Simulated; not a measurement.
Computed with an electronic-structure code, DFT PBE, scalar-relativistic, plane waves, PAW. All cells share a 420 eV cutoff and Γ-centred k meshes spaced at most about 0.3 Å⁻¹ (about 0.25 or finer for metals, 2π included). No spin polarisation in the final relaxations.

These are static total energies at zero pressure. All come from trial cells, and lower structures may exist.

Question: These unrelaxed guesses for HfNb2F are each relaxed within their symmetry. Order them by the energy at which they end, lowest first.
1.

```
CELL_PARAMETERS angstrom
1.96156 -3.37624 0.00000
1.96156 3.37624 0.00000
0.00000 0.00000 4.88003
ATOMIC_POSITIONS crystal
Hf 0.50000 0.50000 0.50000
Nb 0.83400 0.16600 0.50000
Nb 0.16600 0.83400 0.50000
F 0.50000 0.50000 0.00000
```

2.

```
CELL_PARAMETERS angstrom
1.74152 1.00547 5.94472
-1.74152 1.00547 5.94472
0.00000 -2.01093 5.94472
ATOMIC_POSITIONS crystal
Hf 0.50000 0.50000 0.50000
Nb 0.24238 0.24238 0.24238
Nb 0.75762 0.75762 0.75762
F 0.00000 0.00000 0.00000
```

3.

```
CELL_PARAMETERS angstrom
3.53228 0.00000 0.00000
0.00000 3.53228 0.00000
0.00000 0.00000 4.73652
ATOMIC_POSITIONS crystal
Hf 0.50000 0.50000 0.50000
Nb 0.00000 0.00000 0.22000
Nb 0.00000 0.00000 0.78000
F 0.00000 0.00000 0.00000
```

4.

```
CELL_PARAMETERS angstrom
4.18109 0.00000 0.00000
-2.09054 3.62093 0.00000
0.00000 0.00000 8.31974
ATOMIC_POSITIONS crystal
Hf 0.00000 0.00000 0.00000
Nb 0.33333 0.66667 0.50000
Nb 0.66667 0.33333 0.50000
F 0.00000 0.00000 0.50000
```

Answer: 3 (ends in P4/mmm, 0 meV/atom), 2 (ends in R-3m, 194 meV/atom), 4 (ends in P6/mmm, 0.69 eV/atom), 1 (ends in Cmmm, 0.71 eV/atom).

These runs have no spin–orbit coupling, which can matter for Hf. In P4/mmm, R-3m, P6/mmm, Cmmm an odd number of electrons in the primitive cell allows no gap without spin; a larger cell or a magnetic state could open one. A magnetic state wasn't ruled out in cells without spin, among them P4/mmm, R-3m, P6/mmm, Cmmm. Cells relaxed within their symmetry can be saddle points. Some structure types and database cells were kept out of the candidates from the start, so a known form may be missing.

Run times: 4 of the runs behind this (PBE cell relaxation; inputs of 4 atoms) needed 28 s to 3.6 min of wall time each, on one thread of AMD EPYC 9R45 (Zen 5). Launch command: `dft run input.yaml --threads 1 --pin off --max-ram 2560MiB --backend cpu --events-out ev --progress --plain --runs-dir out`. The hosts were shared with other jobs. The program was a development build.
